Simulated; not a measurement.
**Ga2As5: computed properties**

Method: DFT PBE, scalar-relativistic, plane waves, PAW.

Plane waves to 420 eV, a k mesh through Γ of 12×12×2 on the computed 14-atom cell and Gaussian smearing (0.10 eV); no spin polarisation.

The structure is relaxed at this level of theory with its symmetry kept, and needn't be the ground state of this composition.

```cif
data_structure
_symmetry_space_group_name_H-M 'P3m1'
_symmetry_Int_Tables_number 156
_cell_length_a 3.9310
_cell_length_b 3.9310
_cell_length_c 25.1442
_cell_angle_alpha 90.000
_cell_angle_beta 90.000
_cell_angle_gamma 120.000
_cell_volume 336.49
loop_
_atom_site_label
_atom_site_type_symbol
_atom_site_symmetry_multiplicity
_atom_site_Wyckoff_symbol
_atom_site_fract_x
_atom_site_fract_y
_atom_site_fract_z
_atom_site_occupancy
Ga1 Ga 1 a 0.00000 0.00000 0.88069 1
Ga2 Ga 1 b 0.33333 0.66667 0.74576 1
Ga3 Ga 1 b 0.33333 0.66667 0.14990 1
Ga4 Ga 1 c 0.66667 0.33333 0.01525 1
As1 As 1 c 0.66667 0.33333 0.54671 1
As2 As 1 b 0.33333 0.66667 0.59750 1
As3 As 1 b 0.33333 0.66667 0.84585 1
As4 As 1 c 0.66667 0.33333 0.70508 1
As5 As 1 a 0.00000 0.00000 0.98084 1
As6 As 1 c 0.66667 0.33333 0.11557 1
As7 As 1 b 0.33333 0.66667 0.25119 1
As8 As 1 a 0.00000 0.00000 0.29857 1
As9 As 1 b 0.33333 0.66667 0.40828 1
As10 As 1 a 0.00000 0.00000 0.45882 1
```

| Quantity | Value |
| --- | --- |
| Space group | P3m1 (No. 156) |
| Volume per atom | 162.2 bohr³ |
| Formation energy from the elements' standard states (uncorrected) | -0.093 eV/atom |
| Kohn–Sham band gap | none (metal) |
| Density of states at the Fermi level | 3.2 states/eV per cell |
| Orbital (Löwdin) character within 0.5 eV of the Fermi level | As 4p 77 %, Ga 4p 10 %, As 4s 8 % |

The cell holds layers, chains or molecules and no dispersion correction was added, so their binding is poorly described.

The cell was found from a proposed guess, not taken from experiment. Löwdin shares on free-atom orbitals overweight diffuse shells.

Wall-clock times with 14 atoms in the input, where recorded: PBE cell relaxation (2 runs), 2.6 to 20 min each; PBE single point, 13 min. They ran on one thread of AMD EPYC 7R43 (Zen 3). Launch command: `dft run input.yaml --threads 1 --pin off --max-ram 2560MiB --backend cpu --events-out ev --progress --plain --runs-dir out`. The times give a sense of scale, and aren't a controlled comparison. The hosts were shared, and the program was a development build.
